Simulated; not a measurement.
Trial structure of AlGa₅Sb₆, not yet relaxed:

```
Al Ga Sb
1.0
     4.07367    0.00000    0.00000
    -2.03684    3.52790    0.00000
     0.00000    0.00000   20.10498
Al Ga Sb
1 5 6
Direct
  0.66667 0.33333 0.16679
  0.66667 0.33333 0.50013
  0.66667 0.33333 0.83346
  0.33333 0.66667 0.00013
  0.33333 0.66667 0.33346
  0.33333 0.66667 0.66679
  0.66667 0.33333 0.29157
  0.66667 0.33333 0.62491
  0.66667 0.33333 0.95824
  0.33333 0.66667 0.12491
  0.33333 0.66667 0.45824
  0.33333 0.66667 0.79157
```

All numbers below come from an electronic-structure code, DFT PBE, scalar-relativistic, plane waves, PAW. Plane waves to 420 eV, a k mesh through Γ of 6×6×1 on the computed 12-atom cell and Gaussian smearing (0.10 eV); no spin polarisation.

Formation energies are uncorrected and refer to the elements' standard structures at the same level.

Problem. How far from equilibrium is it?

Solution. The pressure is 16.8 GPa (the mean over three directions, positive in compression), the largest force is 0.13 eV/Å, and the energy is +0.11 eV/atom against the elements. The shortest distance is 2.50 Å.

Problem. Is it a good guess?

Solution. A rough one: relaxing gains about 0.26 eV/atom (the start's value is from the coarse mesh, so the gain is rough) in 10 ionic steps and ends at −0.15 eV/atom on the finer mesh. The symmetry stays P3m1 (No. 156). The volume per atom grows by 24.6 %, from 24.1 to 30.0 Å³. The shortest distance goes from 2.50 Å (Al–Sb and Ga–Sb) to 2.69 Å (Al–Sb and Ga–Sb). Conventional cell: a = 4.381 Å, c = 21.662 Å. Around Al lie 4 Sb at 2.69–2.71 Å; around Ga on its first site lie 4 Sb at 2.69–2.70 Å; Sb on its first site is surrounded by 3 Ga at 2.69 Å and 1 Al at 2.71 Å; 9 more sites not described.

The last run used a 12×12×2 mesh (in the run's order of axes) for its 12-atom cell and Gaussian smearing of 0.10 eV. Spin–orbit coupling, which can matter for Sb, is left out. The relaxation can't lower the symmetry of the start, and the grade says only how near the guess is to its own end. Symmetry constrained the relaxation, so the result can be a saddle point.

Wall-clock times with 12 atoms in the input, where recorded: PBE single point, 21 s; PBE cell relaxation (2 runs), 2.8 to 13 min each. They ran on one thread of Arm Neoverse V2. Launch command: `dft run input.yaml --threads 1 --pin off --max-ram 2560MiB --backend cpu --events-out ev --progress --plain --runs-dir out`. Each time covers all that its run computed. The hosts were shared, so the times are rough. The program was a development build.
